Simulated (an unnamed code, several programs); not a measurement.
Fluorite BeF2, relaxed with r2SCAN in the unnamed code (plane waves, PAW): it is cubic, Fm-3m (No. 225); conventional cell a = 4.522 Å, 7.71 Å³ an atom. Around Be lie 8 F at 1.96 Å; around F lie 4 Be at 1.96 Å. The cell was then scaled with its shape and fractional coordinates held. Spin-unpolarised throughout. Whether this structure exists isn't addressed.

```tsv
V (Å³/atom)	E (meV/atom)
7.243	15.55
7.474	3.68
7.705	0.00
8.168	12.66
```

Task: Pass a cubic E = c₀ + c₁u + c₂u² + c₃u³, with u = V − 7.647 Å³, through these points.

Result: c₀ = 0.22, c₁ = -7.672, c₂ = 68.669, c₃ = -15.5533 (meV and Å³).

Task: Where is the minimum, and what bulk modulus follows?

Result: dE/du = 0 at u = +0.057, so V₀ = 7.70 Å³. B = V₀ d²E/dV² = 7.70 × (2c₂ + 6c₃u) = 7.70 × 132.023 = 1017 meV/Å³, and 1 meV/Å³ is 0.16022 GPa: 163 GPa. A third-order Birch-Murnaghan fit to all five points gives 7.71 Å³ and 162 GPa.

Task: Predict the energy and the pressure at the withheld volume, 7.937 Å³.

Result: With u = +0.290: E ≈ 3.39 meV and P = −dE/dV ≈ -4.52 GPa. The run gives 3.31 meV and, from its stress, -4.50 GPa.

Cost: 5 of the runs behind this (r2SCAN single point; inputs of 3 atoms) needed 0.77 to 0.88 s of wall time each (median 0.8 s), on 2 threads of Arm Neoverse V2. Launch command: `dft run input.yaml --threads 2 --pin off --max-ram 2764MiB --backend cpu --events-out ev --progress --plain --runs-dir out`. The hosts were shared, and the unnamed code was a development build.
